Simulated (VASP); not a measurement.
# AlIn3As4 (Amm2) in VASP: a series of runs

The runs below take AlIn3As4 through relaxation of cell and atoms, with PBE.

Program: VASP 6.6.1. These are calculated values, not measurements. Logs are shortened: lines on timing, memory, paths and dates and some standing lists are left out, and cuts for length are marked.

## 1. Starting point

It takes space group Amm2 (No. 38, orthorhombic). Conventional cell: a = 4.202 Å, b = 8.404 Å, c = 11.884 Å, α = 90.00°, β = 90.00°, γ = 90.00°. Al (site symmetry mm2) is surrounded by 4 As at 2.57 Å. In (site symmetry m) is surrounded by 4 As at 2.57 Å. In (site symmetry mm2) has 4 As at 2.57 Å as nearest neighbours. As (site symmetry mm2) is surrounded by 2 Al at 2.57 Å and 2 In at 2.57 Å. As (site symmetry m) has 1 Al at 2.57 Å and 3 In at 2.57 Å as nearest neighbours. As (site symmetry mm2) is surrounded by 4 In at 2.57 Å.

The cell was built by a generator and needn't be a form met in nature.

## 2. Relaxation of cell and atoms, PBE

INCAR

```
  ALGO = Normal
  EDIFF = 1E-6
  EDIFFG = -0.01
  ENCUT = 600
  GGA = PE
  IBRION = 2
  ISIF = 3
  ISMEAR = 0
  KPAR = 4
  LASPH = T
  LCHARG = F
  LREAL = F
  LWAVE = F
  NELM = 80
  NSW = 90
  PREC = Accurate
  SIGMA = 0.03
```

KPOINTS

```
k-points
0
Gamma
  6 6 6
```

POSCAR

```
AlIn3As4
1.0
   -5.9422000000      0.0000000000      5.9422000000
   -5.9422000000     -5.9422000000      0.0000000000
    0.0000000000     -5.9422000000      5.9422000000
Al In As
2 6 8
Direct
    0.0000000000      0.5000000000      0.0000000000
    0.0000000000      0.0000000000      0.0000000000
    0.0000000000      0.5000000000      0.5000000000
    0.0000000000      0.0000000000      0.5000000000
    0.5000000000      0.5000000000      0.0000000000
    0.5000000000      0.0000000000      0.0000000000
    0.5000000000      0.5000000000      0.5000000000
    0.5000000000      0.0000000000      0.5000000000
    0.1250000000      0.1250000000      0.1250000000
    0.1250000000      0.6250000000      0.1250000000
    0.1250000000      0.1250000000      0.6250000000
    0.1250000000      0.6250000000      0.6250000000
    0.6250000000      0.1250000000      0.1250000000
    0.6250000000      0.6250000000      0.1250000000
    0.6250000000      0.1250000000      0.6250000000
    0.6250000000      0.6250000000      0.6250000000
```

Potentials or basis: VASP PAW PBE potentials, release 64 (Al, In_d, As).

On the command line:

```sh
$ cat potpaw_PBE.64/Al/POTCAR potpaw_PBE.64/In_d/POTCAR potpaw_PBE.64/As/POTCAR > POTCAR
$ mpirun -np 4 vasp_std > vasp.out
```

OUTCAR:

```text
EDIFF = 1E-6
   EDIFFG = -0.01
   ENCUT = 600
   GGA = PE
   IBRION = 2
   ISIF = 3
   ISMEAR = 0
   LASPH = T
   LREAL = F
   NELM = 80
   NSW = 90
   PREC = Accurate

 ion  position               nearest neighbor table
   1  0.000  0.500  0.000-   9 2.57  10 2.57  12 2.57  14 2.57
   2  0.000  0.000  0.000-   9 2.57  10 2.57  11 2.57  13 2.57
   3  0.000  0.500  0.500-  10 2.57  11 2.57  12 2.57  16 2.57
   4  0.000  0.000  0.500-   9 2.57  11 2.57  12 2.57  15 2.57
   5  0.500  0.500  0.000-  10 2.57  13 2.57  14 2.57  16 2.57
   6  0.500  0.000  0.000-   9 2.57  13 2.57  14 2.57  15 2.57
[... 8 lines left out ...]
  15  0.625  0.125  0.625-   4 2.57   6 2.57   7 2.57   8 2.57
  16  0.625  0.625  0.625-   3 2.57   5 2.57   7 2.57   8 2.57

  LATTYP: Found a face centered cubic cell.
 ALAT       =    11.8844000000

  Lattice vectors:

 A1 = (  -5.9422000000,   0.0000000000,   5.9422000000)
 A2 = (  -5.9422000000,  -5.9422000000,   0.0000000000)
 A3 = (   0.0000000000,  -5.9422000000,   5.9422000000)

Analysis of symmetry for initial positions (statically):
=====================================================================
 Subroutine PRICEL returns following result:

  LATTYP: Found a base centered orthorhombic cell.
 ALAT       =     8.4035398303
 B/A-ratio  =     1.4142135624
 C/A-ratio  =     0.5000000000

  Lattice vectors:

 A1 = (   2.9711000000,  -2.9711000000,  -5.9422000000)
 A2 = (   2.9711000000,  -2.9711000000,   5.9422000000)
 A3 = (  -2.9711000000,  -2.9711000000,   0.0000000000)

   2 primitive cells build up your supercell.

 Routine SETGRP: Setting up the symmetry group for a
 face centered cubic supercell.

 Subroutine GETGRP returns: Found  4 space group operations
 (whereof  4 operations were pure point group operations)
 out of a pool of 48 trial point group operations.

The static configuration has the point symmetry C_2v.

Analysis of symmetry for dynamics (positions and initial velocities):
=====================================================================
 Subroutine PRICEL returns following result:

  LATTYP: Found a base centered orthorhombic cell.
 ALAT       =     8.4035398303
 B/A-ratio  =     1.4142135624
 C/A-ratio  =     0.5000000000

  Lattice vectors:

 A1 = (   2.9711000000,  -2.9711000000,  -5.9422000000)
 A2 = (   2.9711000000,  -2.9711000000,   5.9422000000)
 A3 = (  -2.9711000000,  -2.9711000000,   0.0000000000)

   2 primitive cells build up your supercell.

 Routine SETGRP: Setting up the symmetry group for a
 face centered cubic supercell.

 Subroutine GETGRP returns: Found  4 space group operations
 (whereof  4 operations were pure point group operations)
 out of a pool of 48 trial point group operations.

The dynamic configuration has the point symmetry C_2v.

 Subroutine INISYM returns: Found  4 space group operations
 (whereof  4 operations are pure point group operations),
 and found     2 'primitive' translations

----------------------------------------------------------------------------------------

                                     Primitive cell

  volume of cell :     209.8175

  direct lattice vectors                    reciprocal lattice vectors
     2.971100000 -2.971100000 -5.942200000     0.084143920 -0.084143920 -0.084143920
     2.971100000 -2.971100000  5.942200000     0.084143920 -0.084143920  0.084143920
    -2.971100000 -2.971100000  0.000000000    -0.168287840 -0.168287840  0.000000000

  length of vectors
     7.277678975  7.277678975  4.201769915     0.145741544  0.145741544  0.237994945

  position of ions in fractional coordinates (direct lattice)
     0.000000000  0.000000000  0.000000000
     0.000000000  0.500000000  0.500000000
     0.500000000  0.000000000  0.500000000
     0.500000000  0.500000000  0.000000000
     0.875000000  0.125000000  0.500000000
     0.875000000  0.625000000  0.000000000
     0.375000000  0.125000000  0.000000000
     0.375000000  0.625000000  0.500000000

  ion indices of the primitive-cell ions
   primitive index   ion index
                 1           1
                 2           3
                 3           5
                 4           7
                 5          10
                 6          12
                 7          14
                 8          16

----------------------------------------------------------------------------------------

 KPOINTS: k-points

Automatic generation of k-mesh.
 Grid dimensions read from file:
 generate k-points for:    6    6    6

 Generating k-lattice:

  Cartesian coordinates                     Fractional coordinates (reciprocal lattice)
    -0.014023987  0.014023987  0.014023987     0.166666667  0.000000000  0.000000000
    -0.014023987 -0.014023987 -0.014023987     0.000000000  0.166666667  0.000000000
     0.014023987 -0.014023987  0.014023987     0.000000000  0.000000000  0.166666667

  Length of vectors
     0.024290257  0.024290257  0.024290257

  Shift w.r.t. Gamma in fractional coordinates (k-lattice)
     0.000000000  0.000000000  0.000000000

 Subroutine IBZKPT returns following result:
 ===========================================

 Found     46 irreducible k-points:

 Following reciprocal coordinates:
            Coordinates               Weight
  0.000000  0.000000  0.000000      1.000000
  0.166667  0.000000  0.000000      4.000000
  0.000000  0.166667  0.000000      4.000000
  0.333333  0.000000  0.000000      4.000000
  0.000000  0.333333  0.000000      4.000000
  0.500000  0.000000  0.000000      2.000000
[... 16 lines left out ...]
  0.166667  0.000000 -0.166667      2.000000
 -0.166667 -0.333333 -0.166667      2.000000
 [... further k-points ...]
   k-points           NKPTS =     46   k-points in BZ     NKDIM =     46   number of bands    NBANDS=     74
   number of dos      NEDOS =    301   number of ions     NIONS =     16
   total plane-waves  NPLWV = 343000
   dimension x,y,z NGX =    70 NGY =   70 NGZ =   70
   dimension x,y,z NGXF=   140 NGYF=  140 NGZF=  140
   ions per type =               2   6   8
   NGX,Y,Z   is equivalent  to a cutoff of  13.85, 13.85, 13.85 a.u.
   NGXF,Y,Z  is equivalent  to a cutoff of  27.70, 27.70, 27.70 a.u.
 SYSTEM =  unknown system
   PREC   = accura    normal or accurate (medium, high low for compatibility)
   ISTART =      0    job   : 0-new  1-cont  2-samecut
   ICHARG =      2    charge: 1-file 2-atom 10-const
   ISPIN  =      1    spin polarized calculation?
   LNONCOLLINEAR =      F non collinear calculations
   LSORBIT =      F    spin-orbit coupling
   LASPH  =      T    aspherical Exc in radial PAW
   ENCUT  =  600.0 eV  44.10 Ry    6.64 a.u.  16.78 16.78 16.78*2*pi/ulx,y,z
   NELM   =     80;   NELMIN=  2; NELMDL= -5     # of ELM steps
   EDIFF  = 0.1E-05   stopping-criterion for ELM
   LREAL  =      F    real-space projection
   EDIFFG = -.1E-01   stopping-criterion for IOM
   NSW    =     90    number of steps for IOM
   IBRION =      2    ionic relax: 0-MD 1-quasi-New 2-CG
   NFREE  =      1    steps in history (QN), initial steepest desc. (CG)
   ISIF   =      3    stress and relaxation
   ISYM   =      2    0-nonsym 1-usesym 2-fastsym
   POTIM  = 0.5000    time-step for ionic-motion
   TEBEG  =    0.0;   TEEND  =   0.0 temperature during run
   PSTRESS=    0.0 pullay stress
   NELECT =     124.0000    total number of electrons
   NUPDOWN=      -1.0000    fix difference up-down
   EMIN   =  10.00;   EMAX   =-10.00  energy-range for DOS
   EFERMI =   0.00;   METHOD = LEGACY
   ISMEAR =     0;   SIGMA  =   0.03  broadening in eV -4-tet -1-fermi 0-gaus
   EFERMI_NEDOS =   21; number of points for ismear=-14 and -15
   IALGO  =     38    algorithm
   IMIX   =      4    mixing-type and parameters
     AMIX     =   0.40;   BMIX     =  1.00
     AMIX_MAG =   1.60;   BMIX_MAG =  1.00
  volume/ion in A,a.u.               =      26.23       176.99
  Fermi-wavevector in a.u.,A,eV,Ry     =   1.090414  2.060584 16.177367  1.189003
  Thomas-Fermi vector in A             =   2.226638
   LORBIT       =      0    0 simple, 1 ext, 2 COOP (PROOUT), +10 PAW based schemes
   GGA     = PE    functional components
   LHFCALC =     F    Hartree Fock is set to
   AEXX    =    0.0000 exact exchange contribution
   IVDW    =     0    specifies the selected vdW correction
   LEPSILON=     F    determine dielectric tensor
   LRPA    =     F    only Hartree local field effects (RPA)
 conjugate gradient relaxation of ions
 non-spin polarized calculation
 Gauss-broadening in eV      SIGMA  =   0.03
  energy-cutoff  :      600.00
  volume of cell :      419.64
 maximum number of plane-waves:     14067
 NGX is ok and might be reduce to    70
   NGX = 33   NGY = 33   NGZ = 33

--------------------------------------- Ionic step        1  -------------------------------------------

 number of electron     124.0000001 magnetization

 Free energy of the ion-electron system (eV)
  ---------------------------------------------------
  ext. energy  EPLUGINS =         0.00000000
  ---------------------------------------------------
  free energy    TOTEN  =       -64.01789726 eV

  energy without entropy =      -64.01789726  energy(sigma->0) =      -64.01789726

 E-fermi :   4.6340     XC(G=0):  -9.1162

 val. band max:        4.4914079437   @ k =   0.0000   0.0000   0.0000
 cond. band min:       4.7711279143   @ k =   0.0000   0.0000   0.0000
 fundamental gap:      0.2797199705
 Fermi energy:         4.6339664889

 k-point     1 :       0.0000    0.0000    0.0000
  band No.  band energies     occupation
      1     -10.1001      2.00000
      2     -10.0942      2.00000
      3     -10.0621      2.00000
      4     -10.0254      2.00000
      5     -10.0121      2.00000
      6     -10.0022      2.00000
[... 2218 lines left out ...]
     -9.10103     -6.07269      3.04166         0.015439     -0.015439     -0.014965
[... 8 lines left out ...]
     -4.55212     -4.55212      7.59680        -0.000000     -0.000000      0.028304
     -7.58686     -7.58686      7.59680        -0.000000     -0.000000      0.028304
 -----------------------------------------------------------------------------------
    total drift:                                0.000002      0.000002      0.000436

  FREE ENERGIE OF THE ION-ELECTRON SYSTEM (eV)
  ---------------------------------------------------
  free  energy   TOTEN  =       -64.8133177216 eV

  energy  without entropy=      -64.8132486628  energy(sigma->0) =      -64.81328319

--------------------------------------- Ionic step        9  -------------------------------------------

 number of electron     123.9999996 magnetization

 Free energy of the ion-electron system (eV)
  ---------------------------------------------------
  ext. energy  EPLUGINS =         0.00000000
  ---------------------------------------------------
  free energy    TOTEN  =       -64.81389267 eV

  energy without entropy =      -64.81382768  energy(sigma->0) =      -64.81386018

 E-fermi :   3.8614     XC(G=0):  -8.8449

 val. band max:        3.8145167866   @ k =   0.1667   0.0000   0.0000
 cond. band min:       3.8922566292   @ k =   0.0000   0.0000   0.0000
 fundamental gap:      0.0777398426
 Fermi energy:         3.8614099701

 k-point     1 :       0.0000    0.0000    0.0000
  band No.  band energies     occupation
      1     -10.5127      2.00000
      2     -10.5088      2.00000
      3     -10.4665      2.00000
      4     -10.4485      2.00000
      5     -10.4222      2.00000
      6     -10.4131      2.00000
[... 1864 lines left out ...]
     -6.06750     -6.06750      0.00045        -0.000000     -0.000000      0.001212
     -3.03984     -6.06141      3.03944         0.000650     -0.000650     -0.003841
     -6.07360     -9.09517      3.03944         0.000650     -0.000650     -0.003841
     -6.06141     -3.03984      3.03944        -0.000650      0.000650     -0.003841
     -9.09517     -6.07360      3.03944        -0.000650      0.000650     -0.003841
[... 8 lines left out ...]
     -4.55063     -4.55063      7.59407        -0.000000     -0.000000      0.007584
     -7.58438     -7.58438      7.59407        -0.000000     -0.000000      0.007584
 -----------------------------------------------------------------------------------
    total drift:                                0.000001      0.000002      0.001382

  FREE ENERGIE OF THE ION-ELECTRON SYSTEM (eV)
  ---------------------------------------------------
  free  energy   TOTEN  =       -64.8138926684 eV

  energy  without entropy=      -64.8138276840  energy(sigma->0) =      -64.81386018

 reached required accuracy - stopping structural energy minimisation
```

Run time: 62 min. Hardware: 4 MPI ranks of Intel Xeon Platinum 8488C (Sapphire Rapids), shared host; peak memory 1.7 GiB.

What came out:

- Free energy: -64.8139 eV
- Relaxed volume: 27.97 Å³/atom
- Relaxed cell: a = 8.588 Å, b = 8.581 Å, c = 8.588 Å, α = 60.03°, β = 59.98°, γ = 60.03°
- Space group after relaxing (to 0.05 Å): Amm2 (No. 38)
- Energy gained by relaxing: 49.7 meV/atom
- Ionic steps: 9
- Pressure after relaxing: 0.0 GPa
- Largest force after relaxing: 0.009 eV/Å
- Band gap on the k mesh: 0.08 eV

Forces in eV/Å, atoms in the order of the input:
```
Al   0.000  0.000  0.001
Al   0.000  0.000  0.001
In   0.001 -0.001 -0.004
In   0.001 -0.001 -0.004
In  -0.001  0.001 -0.004
In  -0.001  0.001 -0.004
In   0.000  0.000  0.004
In   0.000  0.000  0.004
As   0.000  0.000  0.009
As   0.000  0.000  0.009
As   0.001 -0.001 -0.007
As   0.001 -0.001 -0.007
As  -0.001  0.001 -0.007
As  -0.001  0.001 -0.007
As   0.000  0.000  0.008
As   0.000  0.000  0.008
```

Step by step:
```
step  energy change (eV)  largest force (eV/Å)  pressure (GPa)  volume (Å³)
   1              0.0000                1.3953            4.45       419.64
   2             -0.6092                0.4687           -1.77       465.43
   3             -0.6458                0.6234           -0.75       455.77
   4             -0.7539                0.3350           -0.36       451.41
   5             -0.7925                0.0965            0.11       446.89
   6             -0.7925                0.0968            0.09       447.07
   7             -0.7953                0.0461           -0.04       448.09
   8             -0.7954                0.0368           -0.08       448.38
   9             -0.7960                0.0089            0.00       447.57
```

Final structure:
```yaml
crystal:
  lattice:
    - [-6.06899, 0.00149, 6.07571]
    - [-6.06750, -6.06750, 0.00000]
    - [0.00149, -6.06899, 6.07571]
  atoms:
    - { symbol: Al, position: [0.00004, 0.49996, 0.00004] }
    - { symbol: Al, position: [0.00004, 0.99996, 0.00004] }
    - { symbol: In, position: [0.00126, 0.49987, 0.49900] }
    - { symbol: In, position: [0.00126, 0.99987, 0.49900] }
    - { symbol: In, position: [0.49900, 0.49987, 0.00126] }
    - { symbol: In, position: [0.49900, 0.99987, 0.00126] }
    - { symbol: In, position: [0.49923, 0.50077, 0.49923] }
    - { symbol: In, position: [0.49923, 0.00077, 0.49923] }
    - { symbol: As, position: [0.11442, 0.13558, 0.11442] }
    - { symbol: As, position: [0.11442, 0.63558, 0.11442] }
    - { symbol: As, position: [0.11965, 0.11945, 0.64145] }
    - { symbol: As, position: [0.11965, 0.61945, 0.64145] }
    - { symbol: As, position: [0.64145, 0.11945, 0.11965] }
    - { symbol: As, position: [0.64145, 0.61945, 0.11965] }
    - { symbol: As, position: [0.62495, 0.12505, 0.62495] }
    - { symbol: As, position: [0.62495, 0.62505, 0.62495] }
```

Caveat: spin-orbit coupling is left out, which moves the levels of the heavy elements.

## 3. Relaxation of cell and atoms, PBE

This run uses another cell than the first one, of 27.97 Å³/atom, 1.067 times its volume.

INCAR, as its differences from that of step 2:

```diff
@@ -1,4 +1,4 @@
   ALGO = Normal
-  EDIFF = 1E-6
-  EDIFFG = -0.01
+  EDIFF = 1E-7
+  EDIFFG = -0.005
   ENCUT = 600
```

KPOINTS is that of step 2.

POSCAR

```
AlIn3As4                                
1.0
   -6.0689920521      0.0014875568      6.0757083126
   -6.0675044953     -6.0675044953      0.0000000000
    0.0014875568     -6.0689920521      6.0757083126
  Al              In              As            
     2     6     8
Direct
     0.0000370416091529    0.4999629583908471    0.0000370416091529
     0.0000370416091529    0.9999629583908473    0.0000370416091529
     0.0012566444672959    0.4998692229074755    0.4990049097177532
     0.0012566444672959    0.9998692229074754    0.4990049097177532
     0.4990049097177532    0.4998692229074755    0.0012566444672959
     0.4990049097177532    0.9998692229074754    0.0012566444672959
     0.4992261182583680    0.5007738817416317    0.4992261182583680
     0.4992261182583680    0.0007738817416318    0.4992261182583680
     0.1144193123841185    0.1355806876158816    0.1144193123841185
     0.1144193123841185    0.6355806876158815    0.1144193123841185
     0.1196539869015013    0.1194486781992759    0.6414486566999470
     0.1196539869015013    0.6194486781992758    0.6414486566999470
     0.6414486566999470    0.1194486781992758    0.1196539869015013
     0.6414486566999470    0.6194486781992758    0.1196539869015013
     0.6249533299618629    0.1250466700381369    0.6249533299618629
     0.6249533299618629    0.6250466700381371    0.6249533299618629
```

Potentials or basis: VASP PAW PBE potentials, release 64 (Al, In_d, As).

On the command line:

```sh
$ cat potpaw_PBE.64/Al/POTCAR potpaw_PBE.64/In_d/POTCAR potpaw_PBE.64/As/POTCAR > POTCAR
$ mpirun -np 4 vasp_std > vasp.out
```

Run time: 27 min. Hardware: 4 MPI ranks of Intel Xeon Platinum 8488C (Sapphire Rapids), shared host; peak memory 1.8 GiB.

Results (log left out):

- Free energy: -64.8162 eV
- Relaxed volume: 27.99 Å³/atom
- Relaxed cell: a = 8.589 Å, b = 8.581 Å, c = 8.589 Å, α = 60.03°, β = 59.99°, γ = 60.03°
- Space group after relaxing (to 0.05 Å): Amm2 (No. 38)
- Energy gained by relaxing: 0.0 meV/atom
- Ionic steps: 3
- Pressure after relaxing: 0.0 GPa
- Largest force after relaxing: 0.004 eV/Å
- Band gap on the k mesh: 0.08 eV

Forces on the atoms (eV/Å):
```
Al   0.000  0.000 -0.001
Al   0.000  0.000 -0.001
In   0.000  0.000 -0.002
In   0.000  0.000 -0.002
In   0.000  0.000 -0.002
In   0.000  0.000 -0.002
In   0.000  0.000 -0.001
In   0.000  0.000 -0.001
As   0.000  0.000  0.004
As   0.000  0.000  0.004
As   0.000  0.000 -0.001
As   0.000  0.000 -0.001
As   0.000  0.000 -0.001
As   0.000  0.000 -0.001
As   0.000  0.000  0.003
As   0.000  0.000  0.003
```

Final structure:
```
CELL_PARAMETERS angstrom
-6.06987 0.00212 6.07660
-6.06776 -6.06776 0.00000
0.00212 -6.06987 6.07660
ATOMIC_POSITIONS crystal
Al 0.00004 0.49996 0.00004
Al 0.00004 0.99996 0.00004
In 0.00123 0.49989 0.49899
In 0.00123 0.99989 0.49899
In 0.49899 0.49989 0.00123
In 0.49899 0.99989 0.00123
In 0.49925 0.50075 0.49925
In 0.49925 0.00075 0.49925
As 0.11447 0.13553 0.11447
As 0.11447 0.63553 0.11447
As 0.11960 0.11949 0.64142
As 0.11960 0.61949 0.64142
As 0.64142 0.11949 0.11960
As 0.64142 0.61949 0.11960
As 0.62500 0.12500 0.62500
As 0.62500 0.62500 0.62500
```

Levels at points of the mesh, in eV from the valence-band top:
```
           k point  band 59  band 60  band 61  band 62  band 63  band 64  band 65  band 66
(0.00, 0.00, 0.00)    -0.69    -0.03    -0.02     0.00     0.08     0.91     1.03     1.13
(0.50, 0.00, 0.00)    -0.70    -0.58    -0.32    -0.31     1.22     1.54     1.90     2.16
(0.00, 0.50, 0.00)    -0.47    -0.47    -0.47    -0.47     1.35     1.35     2.19     2.19
(0.50, 0.50, 0.00)    -0.94    -0.94    -0.78    -0.78     2.19     2.19     2.61     2.61
(0.50, 0.00, 0.50)    -1.08    -0.90    -0.76    -0.76     2.04     2.41     2.46     2.69
```

Caveat: spin-orbit coupling is left out, which moves the levels of the heavy elements.
